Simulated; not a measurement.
**How settings move the G0W0 gap of KH (rocksalt)**

Rocksalt KH, relaxed with r2SCAN; one-shot G0W0 without spin-orbit coupling. Calculated for a static, non-magnetic cell.

```cif
data_structure
_symmetry_space_group_name_H-M 'P 1'
_symmetry_Int_Tables_number 1
_cell_length_a 4.0010
_cell_length_b 4.0010
_cell_length_c 4.0010
_cell_angle_alpha 60.000
_cell_angle_beta 60.000
_cell_angle_gamma 60.000
_cell_volume 45.29
loop_
_atom_site_label
_atom_site_type_symbol
_atom_site_fract_x
_atom_site_fract_y
_atom_site_fract_z
_atom_site_occupancy
K1 K 0.00000 0.00000 0.00000 1
H1 H 0.50000 0.50000 0.50000 1
```

Gaps are read over the mesh points alone. G0W0 values are finite-basis, finite-mesh values.
```
 start       potentials      frequency model   mesh  empty bands  screening cutoff (eV)  Kohn-Sham gap (eV)  G0W0 gap (eV)        rough cost
   PBE              PAW  contour deformation  4×4×4           73                     80                3.44           5.72   10 core-seconds
   PBE              PAW  contour deformation  4×4×4          170                    140                3.44           5.81   30 core-seconds
   PBE              PAW  contour deformation  4×4×4          312                    210                3.44           5.85  120 core-seconds
   PBE              PAW  contour deformation  6×6×6           73                     80                3.44           5.73   60 core-seconds
   PBE              PAW     Godby-Needs pole  4×4×4          170                    140                3.44           6.03   50 core-seconds
   PBE  norm-conserving  contour deformation  4×4×4          170                    140                3.44           5.80   60 core-seconds
   LDA              PAW  contour deformation  4×4×4          170                    140                3.07           5.59   30 core-seconds
r2SCAN              PAW  contour deformation  4×4×4          170                    140                3.88           6.17   40 core-seconds
```

Over the mesh points the PBE gap of 3.44 eV becomes a quasiparticle gap of 5.85 eV (direct at L), a change of +2.41 eV. Renormalisation factors Z lie between 0.72 and 0.82.

Raising bands and cutoff together moves the gap by +0.09 eV (80 to 140 eV), then +0.04 eV (140 to 210 eV); the last step is still large, so the basis limit isn't reached. A 6×6×6 mesh in place of 4×4×4 changes the opening over PBE by +0.01 eV (the gap on the mesh by +0.01 eV). The Godby-Needs plasmon pole differs from contour deformation by +0.22 eV. Norm-conserving potentials (wave cutoff 980 eV against 420 eV) shift the quasiparticle gap by -0.01 eV and the PBE gap by 0.00 eV. Starting from LDA (3.07 eV against PBE's 3.44 eV) gives 5.59 eV, -0.22 eV from G0W0@PBE at the same screening cutoff. Starting from r2SCAN (3.88 eV against PBE's 3.44 eV) gives 6.17 eV, +0.36 eV from G0W0@PBE at the same screening cutoff. r2SCAN runs take a wave cutoff of 500 eV.
